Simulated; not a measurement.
# AgBr (P6_3/mmc)

The calculation used DFT PBE+D3(BJ), scalar-relativistic, plane waves, PAW.

Cutoff 420 eV; k points 6×6×6 on the computed 4-atom cell (Γ-centred); Gaussian smearing, width 0.02 eV; no spin polarisation.

The structure is relaxed at this level of theory with its symmetry kept, and needn't be the ground state of this composition.

Space group P6_3/mmc (No. 194), hexagonal, a = 4.194 Å, c = 6.231 Å. Ag has 6 Br at 2.88 Å and 2 Ag at 3.12 Å; Br has 6 Ag at 2.88 Å.

- Volume per atom: 23.73 Å³
- Kohn–Sham band gap: 0.61 eV, indirect from M to Γ
- Orbital (Löwdin) character of the top 1 eV of the valence band: Br 4p 57 %, Ag 4d 41 %
- Orbital (Löwdin) character of the lowest 1 eV of the conduction band: Ag 5s 60 %, Br 4s 20 %, Br 4p 16 %
- Electron masses at the edge by direction of the standard setting (m_e; one valley, along these axes only; no spin-orbit coupling): x: 0.19; y: 0.19; z: 0.18
- Hole masses at the edge by direction of the standard setting (m_e; one valley, along these axes only; no spin-orbit coupling): x: 0.29; y: 3.6; z: 0.68
- Bulk modulus: 48 GPa
- Its pressure derivative: 5.5
- Electronic dielectric constant xx, yy, zz (independent particles): 6.5, 6.5, 6.3
- Bader charge by site (e): Ag (2 in the cell) 0.45, Br (2 in the cell) -0.45

The cell was found from a structure generator's guess, not taken from experiment. Kohn–Sham gaps at this level usually fall short of measured ones. Löwdin shares on free-atom orbitals overweight diffuse shells in the empty bands.

Run times: 3 of the runs behind this (inputs of 4 atoms) took 25 s to 3.5 min of wall time each, on one thread of Intel Xeon at 2.5 GHz (Skylake/Cascade Lake). Of these: PBE+D3(BJ) cell relaxation, 25 s; PBE+D3(BJ) single point, 84 s. The times give a sense of scale, and aren't a controlled comparison. The hosts were shared, so the times are rough. The program was a development build.
